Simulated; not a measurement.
Input

```yaml
crystal:
  lattice:
    - [0.0, 3.4741300375, 3.4741300375]
    - [3.4741300375, 0.0, 3.4741300375]
    - [3.4741300375, 3.4741300375, 0.0]
  atoms:
    - { symbol: Sb, position: [0.125, 0.125, 0.125] }
    - { symbol: Sb, position: [0.875, 0.875, 0.875] }
hamiltonian:
  xc: r2scan
  pseudopotentials:
    kind: paw_fr
    paw:
      Sb: "pseudopotentials/Sb.paw"
basis:
  ecutwfc: 500
  fft_grid_basis: typed
kpoints:
  mp_grid: { grid: [8, 8, 8], shift: [0, 0, 0] }
magnetization:
  noncollinear: true
  spin_orbit: true
scf:
  occupations: { method: fermi_dirac, width: 0.1 }
```

Terminal output

```
Engine: dft, x86_64-unknown-linux-gnu
Pseudopotentials: kind: paw_fr
Pseudopotential: Sb, paw_fr, valence charge 15, recommended cutoff 500 eV (meta_gga) 
Functional definition: r2SCAN
  parameter k0 = 0.174
  parameter k1 = 0.065
  parameter a1 = 4.9479
  exchange = r2scan_x(k0 = k0, k1 = k1, a1 = a1)
  correlation = r2scan_c
non-collinear run that drives no moment, with spin-orbit: no starting moment large enough to seed its density (crystal.atoms[].spin), no starting occupations that ask for one, no magnetisation constraint and no magnetic field, so the semilocal B_xc is pinned to zero
Crystal: 2 atoms, lattice volume = 83.863 Å³
Basis set: ecut = 500 eV, 2109 PW (Γ), exchange–correlation on 144×144×144 points (64 copies of the dense FFT grid, shifted against one another)
Bands: 38, of which v1, the nominal top of the filled ones, is band 30 counted from 1 (29 counted from 0)
Symmetry: 48 space group operations + 48 with time reversal
Magnetic group: BNS 227.129 (UNI 1631), of the structure as read, at distance tolerance 4.4e-5 Å
k-points: 29 of 512
Projection manifold: j_resolved (fully-relativistic pseudo-atomic orbitals)
Non-local potential: Sb, projectors of the file, l = 0: 2, l = 1: 4, l = 2: 4, l = 3: 4
PAW form: soft (Blöchl's): semilocal exchange-correlation on the pseudo side does not see the compensation charge
PAW frozen core: Sb, regenerated for the run's functional (the file was generated under x = pbe(κ = 0.804, μ = 0.2195149727645171), c = pbe(β = 0.06672455060314922))
PAW one-centre angular grid: Sb, 590 points (default); XC on 224 Gauss nodes
Initial density: superposition of atomic densities (chi_scale 0.1, normalization cell)
Initial wavefunctions: pseudopotential atomic-orbital guess
Functional: x = r2scan, c = r2scan; τ floored in thin density (d = 2e-4 eV/Å³)
iter 1 solved again at ethr=4.49e-4 eV; its pass at ethr=3.10e-3 eV (dr2=1.35e-1 eV) is discarded
SCF iter   1: F=—  HF=-12975.908814 eV  |F-HF|=—  |Δ(HF+E_count)|=         —  Δρ=1.23e-2  dr2=1.38e-1  dr2_τ=1.66e-4  dr2_m=0.00e0 (ungated)  ethr=4.49e-4  |M|=0.00e0 ∫|m|=0.00e0 μB  |m|>n=0.0e0 m-floor=0.0e0 τ_xc=0.0e0  β_m=0.30  ⟨swp⟩=1.3  Hψ=3834  notcnv=0
spin=Noncollinear: Kerker preconditioning applied to the charge; magnetization (m_x, m_y, m_z) channels mix plain (no charge-response kernel on spin).
SCF iter   2: F=—  HF=-12975.916924 eV  |F-HF|=—  |Δ(HF+E_count)|=   8.11e-3  Δρ=9.96e-3  dr2=9.33e-2  dr2_τ=1.43e-4  dr2_m=0.00e0 (ungated)  ethr=4.49e-4  |M|=0.00e0 ∫|m|=0.00e0 μB  |m|>n=0.0e0 m-floor=0.0e0 τ_xc=0.0e0  β_m=0.51  ⟨swp⟩=1.1  Hψ=555  notcnv=0
SCF iter   3: F=—  HF=-12975.919974 eV  |F-HF|=—  |Δ(HF+E_count)|=   3.05e-3  Δρ=2.25e-3  dr2=9.65e-3  dr2_τ=1.04e-5  dr2_m=0.00e0 (ungated)  ethr=3.11e-4  |M|=0.00e0 ∫|m|=0.00e0 μB  |m|>n=0.0e0 m-floor=0.0e0 τ_xc=0.0e0  β_m=0.82  ⟨swp⟩=2.0  Hψ=615  notcnv=0
SCF iter   4: F=—  HF=-12975.919121 eV  |F-HF|=—  |Δ(HF+E_count)|=   8.53e-4  Δρ=7.63e-4  dr2=1.22e-3  dr2_τ=1.14e-6  dr2_m=0.00e0 (ungated)  ethr=3.22e-5  |M|=0.00e0 ∫|m|=0.00e0 μB  |m|>n=0.0e0 m-floor=0.0e0 τ_xc=0.0e0  β_m=0.91  ⟨swp⟩=2.0  Hψ=604  notcnv=0
SCF iter   5: F=—  HF=-12975.919291 eV  |F-HF|=—  |Δ(HF+E_count)|=   1.70e-4  Δρ=2.45e-4  dr2=6.66e-5  dr2_τ=3.13e-7  dr2_m=0.00e0 (ungated)  ethr=4.05e-6  |M|=0.00e0 ∫|m|=0.00e0 μB  |m|>n=0.0e0 m-floor=0.0e0 τ_xc=0.0e0  β_m=0.95  ⟨swp⟩=2.0  Hψ=702  notcnv=0
SCF iter   6: F=—  HF=-12975.919304 eV  |F-HF|=—  |Δ(HF+E_count)|=   1.26e-5  Δρ=6.77e-5  dr2=4.41e-6  dr2_τ=1.19e-8  dr2_m=0.00e0 (ungated)  ethr=2.22e-7  |M|=0.00e0 ∫|m|=0.00e0 μB  |m|>n=0.0e0 m-floor=0.0e0 τ_xc=0.0e0  β_m=0.97  ⟨swp⟩=3.0  Hψ=1024  notcnv=0
SCF iter   7: F=—  HF=-12975.919307 eV  |F-HF|=—  |Δ(HF+E_count)|=   3.68e-6  Δρ=1.67e-5  dr2=2.53e-7  dr2_τ=8.64e-10  dr2_m=0.00e0 (ungated)  ethr=1.47e-8  |M|=0.00e0 ∫|m|=0.00e0 μB  |m|>n=0.0e0 m-floor=0.0e0 τ_xc=0.0e0  β_m=0.99  ⟨swp⟩=3.0  Hψ=1035  notcnv=0
SCF iter   8: F=-12975.919308 eV  HF=-12975.919308 eV  |F-HF|=3.79e-9  |Δ(HF+E_count)|=   3.48e-7  Δρ=2.59e-6  dr2=6.52e-9  dr2_τ=1.83e-11  dr2_m=0.00e0 (ungated)  ethr=3.33e-10  |M|=0.00e0 ∫|m|=0.00e0 μB  |m|>n=0.0e0 m-floor=0.0e0 τ_xc=0.0e0  ⟨swp⟩=3.0  Hψ=1181  notcnv=0
SCF 1 converged in 8 iterations: F = -12975.919308 eV  dr2 = 6.52e-9
SCF converged after 8 iterations
Magnetization: |M| = 0.0000 μB,  M = (+0.0000, +0.0000, +0.0000) μB
Absolute magnetization: 0.0000 μB (∫|m|)
  site 0: m = (+0.0000, +0.0000, +0.0000) μB, |m| = 0.0000 μB  (R = 1.24 Å)
  site 1: m = (+0.0000, +0.0000, +0.0000) μB, |m| = 0.0000 μB  (R = 1.24 Å)
Free energy (F): -12975.919308 eV
Harris-Foulkes:  -12975.919308 eV  (|F-HF|=3.79e-9)
Internal energy: -12975.870127 eV  (E = F + TS)
E sigma→0 (E₀):  -12975.894717 eV
Entropy (-TS):   -0.049180 eV (-24.590 meV/atom)
Fermi energy:    6.000126 eV
--- Per-component energies (eV) ---
  E_band       = -472.989587
  E_kinetic    = 410.486424
  E_local      = -3924.882364  (includes V_loc(G=0)·N_el)
  E_nonlocal   = 725.327510
  E_hartree    = 1758.101836
  E_xc         = -253.241799
  E_vxc        = -203.850590  (∫ρ·V_xc dr)
  E_paw        = -9180.875024  (= ΣΔE_a)
  E_vpaw       = -1010.523908  (= ΣTr[D̂ρ^β])
  E_aug_tail   = -0.000001  (compensation charges beyond the density's cutoff)
  E_vtau       = 14.245067  (kinetic-family band-sum trace: ∫τ·v_τ [+ j·A + Jᵃ·Aᵃ] dr)
  E_ewald      = -2511.822497
  E_core_change = 1.035788  (= ΣΔE_core)
  E_smearing   = -0.049180  (= −TS)
  E_closure    = 0.000000  (closes the sum)
  Σ components = -12975.919308   (vs F -12975.919308, Δ=0.00e0)
```

Command:

```sh
dft run input.yaml --threads 1 --pin off --max-ram 3584MiB --backend cpu --events-out ev --progress --plain --runs-dir out
```

On 1 thread of Intel(R) Xeon(R) Platinum 8259CL CPU @ 2.50GHz (Skylake/Cascade Lake) (shared host) this took about 44 s of wall time and 43 s of CPU time.
